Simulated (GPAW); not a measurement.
# AlRu (P4/mmm) in GPAW: further runs, part 2 of 3

GPAW 26.7.0. The steps go on from the part before.

## (4) Optical spectrum, AM05

File run.py:

```python
from ase import Atoms
from ase.dft.bandgap import bandgap
from ase.io import write
from gpaw import GPAW, PW, setup_paths
from gpaw.response.df import DielectricFunction

setup_paths.insert(0, '.')

atoms = Atoms(['Al', 'Ru'],
              cell=[[2.85071093, 0.0, 0.0],
                    [0.0, 2.85071093, 0.0],
                    [0.0, 0.0, 3.86602858]],
              scaled_positions=[[0.5, 0.5, 0.5],
                                [0.0, 0.0, 0.0]],
              pbc=True)

calc = GPAW(mode=PW(450),
            xc='AM05',
            kpts={'size': (8, 8, 6), 'gamma': True},
            occupations={'name': 'fermi-dirac', 'width': 0.05},
            nbands=20,
            convergence={'density': 1e-06},
            maxiter=150,
            txt='gpaw.txt')
atoms.calc = calc
energy = atoms.get_potential_energy()
calc.write('gs.gpw')
write('result.traj', atoms)
print(f'Energy: {energy:.6f} eV')
print('Fermi level:', round(calc.get_fermi_level(), 4), 'eV')
print(f'Gap: {bandgap(calc)[0]:.4f} eV, direct: {bandgap(calc, direct=True)[0]:.4f} eV')

dense = calc.fixed_density(kpts={'size': (18, 18, 14), 'gamma': True},
                           nbands=36, convergence={'bands': 30, 'eigenstates': 1e-7},
                           update_fermi_level=True, txt='dense.txt')
dense.write('dense.gpw', mode='all')

df = DielectricFunction('dense.gpw', frequencies={'type': 'nonlinear', 'domega0': 0.05, 'omega2': 10},
                        eta=0.1, ecut=50, nbands=30, rate='eta', txt='df.txt')
for direction in ['x', 'z']:
    df.get_dielectric_function(xc='RPA', direction=direction, filename=f'df_{direction}.csv')
```

Potentials or basis: PAW data sets generated in the run's folder for this functional, pw.

Command:

```bash
gpaw-setup -f AM05 Al Ru
OMP_NUM_THREADS=1 python run.py
```

gpaw.txt:

```text
__  _  _
 | _ |_)|_||  |
 |__||  | ||/\| - 26.7.0

Input parameters:
  mode=PW(ecut=450.00000000000006),
  convergence={'density': 1e-06},
  kpts=MonkhorstPack(size=(8, 8, 6), gamma=True),
  maxiter=150,
  nbands=20,
  occupations=Occupations(name='fermi-dirac', width=0.05),
  xc=XC(name='AM05')

Diagonalizing LCAO Hamiltonian
Converting LCAO to pw mode
   .------.
  /|      |
 * |      |
 | | Al   |
 | |      |
 | .------.
 |/      /
 Ru-----*

Atoms  # Å, Bohr magnetons
|   | symbol |        x |        y |        z |    initial magnetic moments |
|---|--------|----------|----------|----------|-----------------------------|
| 0 |     Al | 1.425355 | 1.425355 | 1.933014 | ( 0.0000,  0.0000,  0.0000) |
| 1 |     Ru | 0.000000 | 0.000000 | 0.000000 | ( 0.0000,  0.0000,  0.0000) |

Unit cell  # Å
| periodic |        x |        y |        z |  lengths |    angles |
|----------|----------|----------|----------|----------|-----------|
|      yes | 2.850711 | 0.000000 | 0.000000 | 2.850711 | 90.000000 |
|      yes | 0.000000 | 2.850711 | 0.000000 | 2.850711 | 90.000000 |
|      yes | 0.000000 | 0.000000 | 3.866029 | 3.866029 | 90.000000 |

Number of symmetries: 16
Symmetry operations  # r_c * U_cc + t_c -> r_c
|    | kind |            matrix            |
|----|------|------------------------------|
|  0 |  E   |  1, 0, 0,  0, 1, 0,  0, 0, 1 |
|  1 |  σ   |  1, 0, 0,  0, 1, 0,  0, 0,-1 |
|  2 |  σ   |  1, 0, 0,  0,-1, 0,  0, 0, 1 |
|  3 |  C2  |  1, 0, 0,  0,-1, 0,  0, 0,-1 |
|  4 |  σ   |  0, 1, 0,  1, 0, 0,  0, 0, 1 |
|  5 |  C2  |  0, 1, 0,  1, 0, 0,  0, 0,-1 |
|  6 |  C4  |  0, 1, 0, -1, 0, 0,  0, 0, 1 |
|  7 |  S4  |  0, 1, 0, -1, 0, 0,  0, 0,-1 |
|  8 |  C4  |  0,-1, 0,  1, 0, 0,  0, 0, 1 |
|  9 |  S4  |  0,-1, 0,  1, 0, 0,  0, 0,-1 |
| 10 |  σ   |  0,-1, 0, -1, 0, 0,  0, 0, 1 |
| 11 |  C2  |  0,-1, 0, -1, 0, 0,  0, 0,-1 |
| 12 |  σ   | -1, 0, 0,  0, 1, 0,  0, 0, 1 |
| 13 |  C2  | -1, 0, 0,  0, 1, 0,  0, 0,-1 |
| 14 |  C2  | -1, 0, 0,  0,-1, 0,  0, 0, 1 |
| 15 |  i   | -1, 0, 0,  0,-1, 0,  0, 0,-1 |

BZ-sampling:
  Number of BZ points: 384
  Number of IBZ points: 60

  Monkhorst-Pack size: [8, 8, 6]
  Monkhorst-Pack shift: [0.0625, 0.0625, 0.08333333333333333]

K-points  # in reciprocal-cell coordinates
|     |                                coordinates |     weight |
|-----|--------------------------------------------|------------|
|   0 | (  0.00000000,   0.00000000,   0.00000000) | 0.00260417 |
|   1 | (  0.00000000,   0.00000000,   0.16666667) | 0.00520833 |
|   2 | (  0.00000000,   0.00000000,   0.33333333) | 0.00520833 |
|   3 | (  0.00000000,   0.00000000,   0.50000000) | 0.00260417 |
|   4 | (  0.12500000,   0.00000000,   0.00000000) | 0.01041667 |
|   5 | (  0.12500000,   0.00000000,   0.16666667) | 0.02083333 |
|   6 | (  0.12500000,   0.00000000,   0.33333333) | 0.02083333 |
|   7 | (  0.12500000,   0.00000000,   0.50000000) | 0.01041667 |
|   8 | (  0.12500000,   0.12500000,   0.00000000) | 0.01041667 |
|   9 | (  0.12500000,   0.12500000,   0.16666667) | 0.02083333 |
| ... |                                            |            |
|  59 | (  0.50000000,   0.50000000,   0.50000000) | 0.00260417 |

Plane wave coefficients: 696
Cutoff: 450.00000000000006 eV

Spin-components: 1 (collinear spins)
Bands:           20
Projectors:      11
Spin-degeneracy: 2
Datatype:        complex128

Parallelization:
  kpt:    1
  domain: 1
  band:   1

Density:
  Valence electrons: 19.0
  Components: 1
  Grid points: [14 14 20]
  Charge: 0.0  # |e|

Potential:
  Grid points: [14 14 20]

species:
  Al:
    name:    Aluminium
    Z:       13.0
    valence: 3
    core:    10
    charge:  0.0  # [|e|]
    compensation charges:
      type: gauss
      rc: 0.34  # [Å]
      lmax: 2
    cutoffs:
      filter: 1.91  # [Å]
      core: 2.36  # [Å]
    projectors
    | kind |    occ | energy [eV] | rcut [Å] |
    |------|--------|-------------|----------|
    |   3s |  2.000 |      -7.679 |    1.085 |
    |   3p |  1.000 |      -2.667 |    1.085 |
    |    s |        |      19.533 |    1.085 |
    |    p |        |      24.545 |    1.085 |
    |    d |        |       0.000 |    1.085 |

    Using partial waves for Al as LCAO basis

  Ru:
    name:    Ruthenium
    Z:       44.0
    valence: 16
    core:    28
    charge:  0.0  # [|e|]
    compensation charges:
      type: gauss
      rc: 0.39  # [Å]
      lmax: 2
    cutoffs:
      filter: 2.16  # [Å]
      core: 1.30  # [Å]
    projectors
    | kind |    occ | energy [eV] | rcut [Å] |
    |------|--------|-------------|----------|
    |   4s |  2.000 |     -76.164 |    1.281 |
    |   5s |  1.000 |      -4.205 |    1.281 |
    |   4p |  6.000 |     -46.333 |    1.286 |
    |   5p |  0.000 |      -0.844 |    1.286 |
    |   4d |  7.000 |      -5.187 |    1.254 |
    |    d |        |      22.024 |    1.254 |

    Using partial waves for Ru as LCAO basis

Reference energy: -129710.309640  # eV

eigensolver:
  PPCG
  Converge bands: occupied
  niter=2

density mixing:
  MSR1-Mixer
  Pratt-step length: 0.05
  Maximum mixing coefficient: 0.75
  Old densities: 10
  SVD Regularization: 0.005
  Good broyden scale: 1.0
  Trust region scale: 1.0
  Backstep threshold: 4.0
  History deletion threshold: 6.0
  Fourier metric: weight=20.0, sigma=0.015

occupation numbers:
  Fermi-Dirac:
    width: 0.0500  # eV

poisson solver:
  ecut: 3600.0000000000005  # eV

xc functional:
  name: AM05 with 2 nearest neighbor stencil

convergence criteria:
- Maximum integral of absolute [dens]ity change: 1e-06 electrons / valence electron
- Maximum [total energy] change in last 3 cyles: 0.0005 eV / valence electron
- Maximum integral of absolute [eigenst]ate change: 4e-08 eV^2 / valence electron
maximum number of iterations: 150

SCF iterations
|iter     | |      energy | eigst |  dens |
|---------|-|-------------|-------|-------|
|iter:   1| |  -15.259082 | +0.21 |       |
|iter:   2| |  -14.938294 | -2.57 | -0.99 |
|iter:   3| |  -14.403399 | -1.78 | -1.07 |
|iter:   4| |  -14.378520 | -3.34 | -1.63 |
|iter:   5| |  -14.370525 | -3.39 | -1.80 |
|iter:   6| |  -14.370617c| -4.56 | -2.50 |
|iter:   7| |  -14.370687c| -5.47 | -3.07 |
|iter:   8| |  -14.370689c| -7.11 | -3.85 |
|iter:   9| |  -14.370689c| -8.28c| -4.50 |
|iter:  10| |  -14.370689c| -8.45c| -5.15 |
|iter:  11| |  -14.370689c| -9.24c| -5.94 |
|iter:  12| |  -14.370689c| -9.96c| -6.58c|

Converged in 12 steps
Energy contributions relative to reference atoms: (reference = -129710.309640)

Energy contributions:
  Kinetic:         -11.101905
  Coulomb:           7.791724
  Zero:             -0.228497
  External:          0.000000
  Xc:              -10.820473
  Entropy:          -0.023075
  Spinorbit:         0.000000
  ----------------------------
  Free energy:     -14.382226
  Extrapolated:    -14.370689

dipole moment: (-9.915814, -9.915814, -13.447460)  # |e|*Ang

Fermi level: 8.647
Eigenvalues  # (at kpt = [0.000, 0.000, 0.000])
| band index |      eig [eV] | occ [0-2] |
|------------|---------------|-----------|
|          0 |       -63.226 |     2.000 |
|          1 |       -33.283 |     2.000 |
|          2 |       -33.182 |     2.000 |
|          3 |       -33.182 |     2.000 |
|          4 |        -0.539 |     2.000 |
|          5 |         5.225 |     2.000 |
[... 9 lines left out ...]
|         15 |        22.860 |     0.000 |
|         16 |        25.183 |     0.000 |
|        ... |               |           |
|         19 |        28.470 |     0.000 |

No gap
No difference between direct/indirect transitions
# Writing to gs.gpw (mode='')
```

Wall time 2.6 min (1 thread of Arm Neoverse V2, shared host); peak memory 0.55 GiB.

What came out:

```
Free energy            : -14.3822 eV
Band gap on the k mesh : none (metal or under the smearing width)
```

Dielectric function (mean over the directions given):
```
energy (eV)  real part  imaginary part
       0.67    -103.85           73.81
       1.54     -18.25           12.55
       2.54      -2.11           10.58
       3.56      -1.29            7.17
       4.44       1.10            5.79
       5.38       2.32            8.97
       6.39      -1.16            8.82
       7.38      -3.19            6.43
       8.25      -3.26            4.59
       9.27      -2.79            3.14
      10.26      -2.42            2.17
      11.31      -1.92            1.43
      12.19      -1.41            1.02
      13.24      -0.97            0.72
      14.22      -0.61            0.55
      15.26      -0.31            0.56
      16.21      -0.20            0.56
      17.36      -0.15            0.43
      18.58      -0.02            0.36
      19.87       0.11            0.31
```

Caveat: the intraband term hangs on this k mesh; the long-wavelength limit can be off by several per cent where d states take part; independent-particle spectra lack excitons.

## (5) Optical spectrum, PBEsol

run.py, as its differences from that of step 4:

```diff
@@ -17,3 +17,3 @@
 calc = GPAW(mode=PW(450),
-            xc='AM05',
+            xc='PBEsol',
             kpts={'size': (8, 8, 6), 'gamma': True},
```

Potentials or basis: PAW data sets generated in the run's folder for this functional, pw.

Command:

```bash
gpaw-setup -f PBEsol Al Ru
OMP_NUM_THREADS=1 python run.py
```

gpaw.txt:

```text
__  _  _
 | _ |_)|_||  |
 |__||  | ||/\| - 26.7.0

Input parameters:
  mode=PW(ecut=450.00000000000006),
  convergence={'density': 1e-06},
  kpts=MonkhorstPack(size=(8, 8, 6), gamma=True),
  maxiter=150,
  nbands=20,
  occupations=Occupations(name='fermi-dirac', width=0.05),
  xc=XC(name='PBEsol')

Diagonalizing LCAO Hamiltonian
Converting LCAO to pw mode
   .------.
  /|      |
 * |      |
 | | Al   |
 | |      |
 | .------.
 |/      /
 Ru-----*

Atoms  # Å, Bohr magnetons
|   | symbol |        x |        y |        z |    initial magnetic moments |
|---|--------|----------|----------|----------|-----------------------------|
| 0 |     Al | 1.425355 | 1.425355 | 1.933014 | ( 0.0000,  0.0000,  0.0000) |
| 1 |     Ru | 0.000000 | 0.000000 | 0.000000 | ( 0.0000,  0.0000,  0.0000) |

Unit cell  # Å
| periodic |        x |        y |        z |  lengths |    angles |
[... 157 lines left out ...]
SCF iterations
|iter     | |      energy | eigst |  dens |
|---------|-|-------------|-------|-------|
|iter:   1| |  -15.629262 | +0.21 |       |
|iter:   2| |  -15.321426 | -2.57 | -1.00 |
|iter:   3| |  -14.810244 | -1.80 | -1.08 |
|iter:   4| |  -14.786990 | -3.37 | -1.63 |
|iter:   5| |  -14.779464 | -3.41 | -1.81 |
|iter:   6| |  -14.779460c| -4.66 | -2.50 |
|iter:   7| |  -14.779504c| -5.57 | -3.07 |
|iter:   8| |  -14.779504c| -7.25 | -3.88 |
|iter:   9| |  -14.779504c| -7.55c| -4.50 |
|iter:  10| |  -14.779504c| -8.33c| -5.23 |
|iter:  11| |  -14.779504c| -9.04c| -5.82 |
|iter:  12| |  -14.779504c| -9.68c| -6.68c|

Converged in 12 steps
Energy contributions relative to reference atoms: (reference = -129772.166473)

Energy contributions:
  Kinetic:         -11.163680
  Coulomb:           7.911679
  Zero:             -0.237758
  External:          0.000000
  Xc:              -11.278295
  Entropy:          -0.022899
  Spinorbit:         0.000000
  ----------------------------
  Free energy:     -14.790953
  Extrapolated:    -14.779504

dipole moment: (-9.920414, -9.920414, -13.453698)  # |e|*Ang

Fermi level: 8.640
Eigenvalues  # (at kpt = [0.000, 0.000, 0.000])
| band index |      eig [eV] | occ [0-2] |
|------------|---------------|-----------|
|          0 |       -63.282 |     2.000 |
|          1 |       -33.299 |     2.000 |
|          2 |       -33.201 |     2.000 |
|          3 |       -33.201 |     2.000 |
|          4 |        -0.546 |     2.000 |
|          5 |         5.228 |     2.000 |
[... 9 lines left out ...]
|         15 |        22.841 |     0.000 |
|         16 |        25.206 |     0.000 |
|        ... |               |           |
|         19 |        28.468 |     0.000 |

No gap
No difference between direct/indirect transitions
# Writing to gs.gpw (mode='')
```

stdout:

```text
Energy: -14.779504 eV
Fermi level: 8.6403 eV
Gap: 0.0000 eV, direct: 0.0000 eV
```

df.txt:

```text
NonLinearFrequencyDescriptor(from 0.000 to 110.087 eV, 397 points)
NonLinearFrequencyDescriptor(from 0.000 to 110.087 eV, 397 points)

Calculating chi0 body with:
    Ground state adapter containing:
    Number of spins: 1
    Number of kpoints: 4536
    Number of irreducible kpoints: 440
    Number of completely occupied states: 7
    Number of partially occupied states: 11

    Linear response parametrization:
    q_c: [0.0, 0.0, 0.0]
    Number of frequency points: 397
[... 43 lines left out ...]
    Number of kpoints: 4536
    Number of irreducible kpoints: 440
    Number of completely occupied states: 7
    Number of partially occupied states: 11

Symmetries of q_c:
    Direct symmetries (Uq -> q): 16
    Indirect symmetries (TUq -> q): 0
In total 16 allowed symmetries.

Integral kind: intraband
Plasma frequency:
[[6.97+0.j 0.  +0.j 0.  +0.j]
 [0.  +0.j 6.97+0.j 0.  +0.j]
 [0.  +0.j 0.  +0.j 6.26+0.j]]

Finished calculating chi0
```

Wall time 2.6 min (1 thread of Arm Neoverse V2, shared host); peak memory 0.55 GiB.

Results:

```yaml
Free_energy: -14.7910 eV
Band_gap_on_the_k_mesh: none (metal or under the smearing width)
```

Dielectric function (mean over the directions given):
```csv
energy (eV),real part,imaginary part
0.67,-103.44,73.88
1.04,-46.38,26.88
1.54,-18.24,12.68
2.00,-7.31,11.11
2.54,-2.09,10.52
2.91,-2.06,9.81
3.43,-2.13,7.57
3.89,-0.17,6.76
4.44,1.11,5.87
4.79,2.00,6.20
5.31,2.85,8.84
5.76,0.68,9.55
6.31,-1.08,8.89
6.79,-2.60,7.85
7.12,-2.81,6.98
7.63,-3.31,5.89
8.16,-3.21,4.80
8.71,-3.01,3.69
9.08,-2.86,3.26
9.56,-2.64,2.75
10.06,-2.41,2.45
10.57,-2.27,1.99
10.88,-2.09,1.70
11.41,-1.85,1.37
11.96,-1.60,1.09
12.42,-1.37,0.99
12.88,-1.15,0.79
13.36,-0.92,0.72
13.85,-0.81,0.66
14.35,-0.57,0.57
14.86,-0.42,0.54
15.26,-0.30,0.55
15.80,-0.29,0.57
16.36,-0.18,0.59
16.93,-0.20,0.51
17.36,-0.15,0.44
17.96,-0.05,0.41
18.58,-0.02,0.37
19.22,0.07,0.33
19.87,0.11,0.31
```

Caveat: the intraband term hangs on this k mesh; the long-wavelength limit can be off by several per cent where d states take part; independent-particle spectra lack excitons.

[end of part 2 of 3]
